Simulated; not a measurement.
input.yaml

```yaml
crystal:
  lattice:
    - [1.7953103514, 0.0, 0.0]
    - [-0.8976551757, 1.554784372, 0.0]
    - [0.0, 0.0, 9.6965389686]
  atoms:
    - { symbol: C, position: [0.3333333333, 0.6666666667, 0.25] }
    - { symbol: C, position: [0.6666666667, 0.3333333333, 0.75] }
hamiltonian:
  xc: revpbe
  pseudopotentials:
    kind: paw
    paw:
      C: "pseudopotentials/C.paw"
basis:
  ecutwfc: 420
  fft_grid_basis: typed
kpoints:
  mp_grid: { grid: [23, 23, 4], shift: [0, 0, 0] }
magnetization:
  spin_polarized: false
scf:
  occupations: { method: fermi_dirac, width: 0.1 }
  lower_state_search: "off"
output:
  stress: true
```

Terminal output

```
Engine: dft, x86_64-unknown-linux-gnu
Pseudopotentials: kind: paw
Pseudopotential: C, paw, valence charge 4, recommended cutoff 420 eV (normal) 
Functional definition: revPBE
  parameter kappa = 1.245
  parameter beta = 0.06672455060314922
  exchange = pbe_x(kappa = kappa, mu = beta*pi^2/3)
  correlation = pbe_c(beta = beta)
Crystal: 2 atoms, lattice volume = 27.066 Å³
Basis set: ecut = 420 eV, 483 PW (Γ)
Bands: 8, of which v1, the nominal top of the filled ones, is band 4 counted from 1 (3 counted from 0)
Symmetry: 24 space group operations
Space group: P63/mmc (ITA 194), of the structure as read, at distance tolerance 3.0e-5 Å
k-points: 168 of 2116
Non-local potential: C, projectors of the file, l = 0: 2, l = 1: 2, l = 2: 1
PAW form: soft (Blöchl's): semilocal exchange-correlation on the pseudo side does not see the compensation charge
PAW frozen core: C, regenerated for the run's functional, and the local potential with it (the file was generated under x = pbe(κ = 0.804, μ = 0.2195149727645171), c = pbe(β = 0.06672455060314922))
PAW one-centre angular grid: C, 110 points (default); XC on 64 Gauss nodes
Initial density: superposition of atomic densities (neutral atoms: chi_scale 0, normalization atom), corrected by the library's trained network
Initial wavefunctions: pseudopotential atomic-orbital guess
Functional: x = revpbe(κ = 1.245, μ = 0.2195149727645171), c = pbe(β = 0.06672455060314922)
SCF iter   1: F=—  HF=-495.907489 eV  |F-HF|=—  |Δ(HF+E_count)|=         —  Δρ=5.73e-3  dr2=6.76e-3  ethr=1.77e-3  ⟨swp⟩=5.3  Hψ=9514  notcnv=0
SCF iter   2: F=—  HF=-495.913084 eV  |F-HF|=—  |Δ(HF+E_count)|=   5.60e-3  Δρ=8.45e-4  dr2=1.73e-4  ethr=8.45e-5  ⟨swp⟩=2.2  Hψ=3393  notcnv=0
SCF iter   3: F=—  HF=-495.913350 eV  |F-HF|=—  |Δ(HF+E_count)|=   2.67e-4  Δρ=8.89e-5  dr2=9.76e-7  ethr=2.16e-6  ⟨swp⟩=2.4  Hψ=2190  notcnv=0
SCF iter   4: F=—  HF=-495.913352 eV  |F-HF|=—  |Δ(HF+E_count)|=   1.77e-6  Δρ=1.56e-5  dr2=4.49e-8  ethr=1.22e-8  ⟨swp⟩=2.2  Hψ=2054  notcnv=0
iter 5 did not close the SCF: its close was put off for the readings that it lacked (scf_convergence_deferred on its scf_iter line)
SCF iter   5: F=-495.913352 eV  HF=-495.913352 eV  |F-HF|=1.82e-9  |Δ(HF+E_count)|=   4.37e-8  Δρ=2.14e-6  dr2=6.71e-10  ethr=5.61e-10  ⟨swp⟩=2.2  Hψ=2034  notcnv=0
SCF iter   6: F=-495.913352 eV  HF=-495.913352 eV  |F-HF|=2.72e-11  |Δ(HF+E_count)|=   2.00e-9  Δρ=2.81e-7  dr2=9.23e-12  ethr=8.39e-12  ⟨swp⟩=1.1  Hψ=4084  notcnv=0
SCF 1 converged in 6 iterations: F = -495.913352 eV  dr2 = 9.23e-12
SCF converged after 6 iterations
Free energy (F): -495.913352 eV
Harris-Foulkes:  -495.913352 eV  (|F-HF|=2.72e-11)
Internal energy: -495.888645 eV  (E = F + TS)
E sigma→0 (E₀):  -495.900999 eV
Entropy (-TS):   -0.024707 eV (-12.354 meV/atom)
Fermi energy:    3.445349 eV
--- Per-component energies (eV) ---
  E_band       = -38.312382
  E_kinetic    = 163.885729
  E_local      = -471.114419  (includes V_loc(G=0)·N_el)
  E_nonlocal   = 53.831138
  E_hartree    = 169.486501
  E_xc         = -92.907828
  E_vxc        = -114.695395  (∫ρ·V_xc dr)
  E_paw        = -197.394060  (= ΣΔE_a)
  E_vpaw       = -9.192412  (= ΣTr[D̂ρ^β])
  E_aug_tail   = 0.000007  (compensation charges beyond the density's cutoff)
  E_ewald      = -121.652378
  E_core_change = -0.023335  (= ΣΔE_core)
  E_smearing   = -0.024707  (= −TS)
  E_closure    = 0.000000  (closes the sum)
  Σ components = -495.913352   (vs F -495.913352, Δ=0.00e0)
--- Stress (GPa, compression-positive) ---
       -7.473062       0.000000       0.000000
        0.000000      -7.473062       0.000000
        0.000000       0.000000       0.151659
  P = ⅓ Tr σ = -4.9315 GPa (-49.315 kbar)
```

Timing: the revPBE equation of state behind this (2 atoms in its input) took 0.72 s of wall time on 2 threads (processor not recorded). The program was a development build.
